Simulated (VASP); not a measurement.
**Results of a VASP single-point calculation on CdO (rocksalt)**

POSCAR

```
Cd O
 1.0000000000000000
    -0.0000000000000000    2.3530013810387858    2.3530013810387858
     2.3530013810387858   -0.0000000000000000    2.3530013810387858
     2.3530013810387858    2.3530013810387858   -0.0000000000000000
 Cd  O
   1   1
Cartesian
  0.0000000000000000  0.0000000000000000  0.0000000000000000
  2.3530013810387858  2.3530013810387858  2.3530013810387858
```

The gap between bands v and c is -0.45 eV (bands overlap: a metal). The least direct gap is 0.86 eV.

Band v is the last that the valence electrons fill when counted band by band, and c is the next. Levels in eV from the top of v:

```json
{"point": "Γ", "v−1": "-1.31", "v": "-1.31", "c": "-0.45", "c+1": "-0.45"}
{"point": "X", "v−1": "-2.26", "v": "-2.26", "c": "3.85", "c+1": "3.85"}
{"point": "W", "v−1": "-1.87", "v": "-1.87", "c": "5.96", "c+1": "5.96"}
{"point": "K", "v−1": "-1.26", "v": "-1.26", "c": "5.39", "c+1": "5.39"}
{"point": "L", "v−1": "0.00", "v": "0.00", "c": "4.42", "c+1": "4.42"}
```

Which of these levels of theory gave these results?
A. HSE06
B. PBE with spin–orbit coupling
C. r²SCAN
D. PBE0
E. LDA
F. PBEsol
G. PBE

B.

The INCAR was:

```
SIGMA = 0.02
LASPH = .TRUE.
NSW = 0
LCHARG = .FALSE.
ISMEAR = -1
GGA = PE
NELM = 120
LREAL = .FALSE.
MAGMOM = 0.0 0.0 0.0 0.0 0.0 0.0
EDIFF = 1E-7
NBANDS = 29
IBRION = -1
LSORBIT = .TRUE.
GGA_COMPAT = .FALSE.
LWAVE = .FALSE.
PREC = Accurate
ISIF = 2
ENCUT = 520
```
